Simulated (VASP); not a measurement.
# C₂H₂F₂: training a force field on the fly

C₂H₂F₂, molecule in box, 6 atoms in the cell. PBE, machine-learned force field trained on the fly; PAW potentials C, F, H (PBE set).

## Input

INCAR.step1:
```
SYSTEM = HCF
PREC = Normal
ENCUT = 400
EDIFF = 1E-5
LREAL = .FALSE.
ALGO = Fast
NELMIN = 4
NELM = 100
ISYM = 0
ISMEAR = 0
SIGMA = 0.05
LWAVE = .FALSE.
LCHARG = .FALSE.
IBRION = 0
ISIF = 2
TEBEG = 300
POTIM = 0.7
RANDOM_SEED = 238927 0 0
MDALGO = 1
ANDERSEN_PROB = 0.1
NSW = 160
ML_LMLFF = .TRUE.
ML_MODE = train
ML_CTIFOR = 1E-6
ML_WTSIF = 1E-10
ML_NMDINT = 1
ML_ICRITERIA = 0
```

INCAR.step2:
```
SYSTEM = HCF
PREC = Normal
ENCUT = 400
EDIFF = 1E-5
LREAL = .FALSE.
ALGO = Fast
NELMIN = 4
NELM = 100
ISYM = 0
ISMEAR = 0
SIGMA = 0.05
LWAVE = .FALSE.
LCHARG = .FALSE.
IBRION = 0
ISIF = 2
TEBEG = 180
POTIM = 0.7
RANDOM_SEED = 187281 0 0
MDALGO = 3
LANGEVIN_GAMMA = 10 10 10
NSW = 2000
TEEND = 375
ML_LMLFF = .TRUE.
ML_MODE = train
ML_CTIFOR = 0.02
ML_WTSIF = 1E-10
ML_NMDINT = 2
```

INCAR.step3:
```
SYSTEM = HCF
PREC = Normal
ENCUT = 400
EDIFF = 1E-5
LREAL = .FALSE.
ALGO = Fast
NELMIN = 4
NELM = 100
ISYM = 0
ISMEAR = 0
SIGMA = 0.05
LWAVE = .FALSE.
LCHARG = .FALSE.
ML_LMLFF = .TRUE.
ML_MODE = refit
ML_WTSIF = 1E-10
```

INCAR.step4:
```
SYSTEM = HCF
PREC = Normal
ENCUT = 400
ISYM = 0
ISMEAR = 0
SIGMA = 0.05
LWAVE = .FALSE.
LCHARG = .FALSE.
ML_LMLFF = .TRUE.
ML_MODE = run
NWRITE = 2
IBRION = -1
NSW = 0
```

INCAR.step5:
```
SYSTEM = HCF
PREC = Normal
ENCUT = 400
EDIFF = 1E-5
LREAL = .FALSE.
ALGO = Fast
NELMIN = 4
NELM = 100
ISYM = 0
ISMEAR = 0
SIGMA = 0.05
LWAVE = .FALSE.
LCHARG = .FALSE.
```

INCAR.step6:
```
SYSTEM = HCF
PREC = Normal
ENCUT = 400
ISYM = 0
ISMEAR = 0
SIGMA = 0.05
LWAVE = .FALSE.
LCHARG = .FALSE.
ML_LMLFF = .TRUE.
ML_MODE = run
NWRITE = 0
IBRION = 2
NSW = 300
EDIFFG = -2E-4
ISIF = 2
```

KPOINTS:
```
k-points
0
Gamma
  1 1 1
```

POSCAR.step1:
```
HCF
1.0
    8.0000000000      0.0000000000      0.0000000000
    0.0000000000      9.0000000000      0.0000000000
    0.0000000000      0.0000000000      9.5000000000
C F H
2 2 2
Direct
    0.4784125000      0.5599611100      0.4364210600
    0.5060250000      0.4637833300      0.5379473600
    0.4360375000      0.4672277700      0.6629473700
    0.6078000000      0.3496166700      0.5298315700
    0.5421750000      0.5476944400      0.3370526300
    0.3922000000      0.6503833300      0.4532842100
```

Commands (each step's output is kept before the next begins):
```
cat potpaw_PBE.64/C/POTCAR potpaw_PBE.64/F/POTCAR potpaw_PBE.64/H/POTCAR > POTCAR
cp INCAR.step1 INCAR
cp POSCAR.step1 POSCAR
mpirun -np 4 vasp_gam > vasp.out
cp ML_ABN ../ML_AB
cp CONTCAR POSCAR
cp ../ML_AB ML_AB
cp INCAR.step2 INCAR
mpirun -np 4 vasp_gam > vasp.out
cp ML_ABN ../ML_AB
cp CONTCAR POSCAR
cp ../ML_AB ML_AB
cp INCAR.step3 INCAR
mpirun -np 4 vasp_gam > vasp.out
cp ML_FFN ../ML_FF
cp ../ML_FF ML_FF
rm ML_AB
cp INCAR.step4 INCAR
mpirun -np 4 vasp_gam > vasp.out
cp INCAR.step5 INCAR
mpirun -np 4 vasp_gam > vasp.out
cp INCAR.step6 INCAR
cp POSCAR.step1 POSCAR
mpirun -np 4 vasp_gam > vasp.out
cp CONTCAR ../POSCAR.min
cp CONTCAR POSCAR
cp INCAR.step5 INCAR
mpirun -np 4 vasp_gam > vasp.out
cp INCAR.step4 INCAR
mpirun -np 4 vasp_gam > vasp.out
```

## Result

- Force error of the fit (eV/Å): 0.006
- Energy error of the fit (eV/atom): 0.0001
- DFT steps: 185

The training runs are MD at 180 to 375 K, 1.5 ps in all.

Between the last frame of the training run and the structure relaxed on the force field, the force field gives 0.100 eV and DFT 0.102 eV.

ML_LOGFILE.step1:
```
# STATUS This line describes the overall status of each step.
# STATUS
# STATUS nstep ..... MD time step or input structure counter
# STATUS state ..... One-word description of step action
# STATUS             - "accurate"  (1) : Errors are low, force field is used
# STATUS             - "threshold" (2) : Errors exceeded threshold, structure is sampled from ab initio
# STATUS             - "learning"  (3) : Stored configurations are used for training force field
# STATUS             - "critical"  (4) : Errors are high, ab initio sampling and learning is enforced
# STATUS             - "predict"   (5) : Force field is used in prediction mode only, no error checking
# STATUS             - "predfast"  (6) : Prediction mode only, no error checking, no error estimates
# STATUS             - "interval"  (7) : Errors exceeded threshold, but too close to last sampling (ML_NMDINT)
# STATUS is ........ Integer representation of above one-word description (integer in parenthesis)
# STATUS doabin .... Perform ab initio calculation (T/F)
# STATUS iff ....... Force field available (T/F, False after startup hints to possible convergence problems)
[... 34 lines left out ...]
BEEF                  157   4.03495528E-06   4.50631000E-03   1.99259704E-03   1.00000000E-06   4.33262299E-02   2.85194277E-02
BEEF                  158   4.01563225E-06   4.18649977E-03   1.89976928E-03   1.00000000E-06   4.26284699E-02   2.79893834E-02
BEEF                  159   4.07590880E-06   4.11206620E-03   1.89962948E-03   1.00000000E-06   4.35558371E-02   2.84964856E-02
BEEF                  160   4.04397933E-06   3.93019182E-03   1.85871682E-03   1.00000000E-06   4.35022884E-02   2.83920352E-02
ERR                   157   1.00005176E-04   1.40493537E-02   4.49194161E+00
ERR                   158   9.56869134E-05   1.36646875E-02   4.51935147E+00
ERR                   159   1.00304187E-04   1.39879836E-02   4.49934409E+00
ERR                   160   9.79006941E-05   1.38466345E-02   4.52178569E+00
```

ML_LOGFILE.step2:
```
# STATUS This line describes the overall status of each step.
# STATUS
# STATUS nstep ..... MD time step or input structure counter
# STATUS state ..... One-word description of step action
# STATUS             - "accurate"  (1) : Errors are low, force field is used
# STATUS             - "threshold" (2) : Errors exceeded threshold, structure is sampled from ab initio
# STATUS             - "learning"  (3) : Stored configurations are used for training force field
# STATUS             - "critical"  (4) : Errors are high, ab initio sampling and learning is enforced
# STATUS             - "predict"   (5) : Force field is used in prediction mode only, no error checking
# STATUS             - "predfast"  (6) : Prediction mode only, no error checking, no error estimates
# STATUS             - "interval"  (7) : Errors exceeded threshold, but too close to last sampling (ML_NMDINT)
# STATUS is ........ Integer representation of above one-word description (integer in parenthesis)
# STATUS doabin .... Perform ab initio calculation (T/F)
# STATUS iff ....... Force field available (T/F, False after startup hints to possible convergence problems)
[... 34 lines left out ...]
BEEF                 1997   2.17271447E-05   7.92252783E-03   3.76182742E-03   2.00000000E-02   6.03863580E-02   3.02790176E-02
BEEF                 1998   2.19192489E-05   7.67406174E-03   3.69267036E-03   2.00000000E-02   6.11679958E-02   3.07101354E-02
BEEF                 1999   2.22469681E-05   7.48965778E-03   3.68520113E-03   2.00000000E-02   6.17609988E-02   3.10198436E-02
BEEF                 2000   2.24157042E-05   7.32864678E-03   3.66206723E-03   2.00000000E-02   6.20187313E-02   3.10681312E-02
ERR                  1316   1.10820455E-04   1.33870996E-02   4.42948376E+00
ERR                  1394   1.03178615E-04   1.35151679E-02   4.37074467E+00
ERR                  1520   1.15423641E-04   1.32761405E-02   4.42864150E+00
ERR                  1816   1.24715466E-04   1.28228129E-02   4.45903582E+00
```

ML_LOGFILE.step3:
```
# STATUS This line describes the overall status of each step.
# STATUS
# STATUS nstep ..... MD time step or input structure counter
# STATUS state ..... One-word description of step action
# STATUS             - "accurate"  (1) : Errors are low, force field is used
# STATUS             - "threshold" (2) : Errors exceeded threshold, structure is sampled from ab initio
# STATUS             - "learning"  (3) : Stored configurations are used for training force field
# STATUS             - "critical"  (4) : Errors are high, ab initio sampling and learning is enforced
# STATUS             - "predict"   (5) : Force field is used in prediction mode only, no error checking
# STATUS             - "predfast"  (6) : Prediction mode only, no error checking, no error estimates
# STATUS             - "interval"  (7) : Errors exceeded threshold, but too close to last sampling (ML_NMDINT)
# STATUS is ........ Integer representation of above one-word description (integer in parenthesis)
# STATUS doabin .... Perform ab initio calculation (T/F)
# STATUS iff ....... Force field available (T/F, False after startup hints to possible convergence problems)
[... 20 lines left out ...]
# BEEF bee_ave_stress ... Bayesian error estimate of stresses (average) (kB)
# BEEF              nstep       bee_energy    bee_max_force    bee_ave_force        threshold   bee_max_stress   bee_ave_stress
# BEEF                  2                3                4                5                6                7                8
# SPRSC This line shows the results of sparsification regarding the number
# SPRSC of reference structures and local reference configurations.
# SPRSC
STATUS                  0  learning  3      T      F         0         0
STATUS                  1  accurate  1      F      T         1         1
SPRSC                   0       185       185 C        119       119 F         95        95 H        111       111
ERR                     0   6.17166663E-05   6.18386396E-03   4.48393239E+00
```

Limits: the nuclei move classically.

VASP 6.6.1 took 322 s on 4 cores (Intel Xeon Platinum 8488C (Sapphire Rapids)), a shared host.
